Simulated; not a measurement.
# ZnCd₅Te₆ (P-4m2) at 3 levels of theory

One geometry, relaxed with PBE; plane waves with PAW potentials, scalar-relativistic. No spin polarisation. Gaps are the least over mesh and band path; pressure is positive in compression.

Space group P-4m2 (No. 115). a = 4.622 Å, b = 4.622 Å, c = 19.690 Å, α = 90.00°, β = 90.00°, γ = 90.00°
| atom | site | symmetry | x | y | z |
| --- | --- | --- | --- | --- | --- |
| Zn | 1b | -4m2 | 0.5000 | 0.5000 | 0.0000 |
| Cd | 2e | 2mm. | 0.0000 | 0.0000 | 0.8413 |
| Cd | 2f | 2mm. | 0.5000 | 0.5000 | 0.3294 |
| Cd | 1d | -4m2 | 0.0000 | 0.0000 | 0.5000 |
| Te | 2g | 2mm. | 0.5000 | 0.0000 | 0.0730 |
| Te | 2g | 2mm. | 0.0000 | 0.5000 | 0.2440 |
| Te | 2g | 2mm. | 0.5000 | 0.0000 | 0.4147 |

```csv
level,cutoff (eV),k mesh,gap (eV),pressure (GPa)
PBE,420,6×6×2,0.62,0.0
```

Task: What comes out on the same cell with r2SCAN, PBEsol?

Result:
| level | cutoff (eV) | k mesh | gap (eV) | pressure (GPa) |
| --- | --- | --- | --- | --- |
| r2SCAN | 500 | 6×6×2 | 1.11 | -1.1 |
| PBEsol | 420 | 6×6×2 | 0.51 | -2.2 |

Spin-orbit coupling matters for the bands of heavy elements and is left out.

It was reached by relaxing an invented guess, and it needn't be the stable form of this composition.

Wall times with 12 atoms in the input, where recorded: PBE cell relaxation, 3.3 min; PBE single point, 5 min; PBEsol single point, 5.1 min; r2SCAN single point, 7.8 min. They ran on one thread of Intel Xeon 6975P-C (Granite Rapids). Each time covers all that its run computed. The hosts were shared, and the program was a development build.
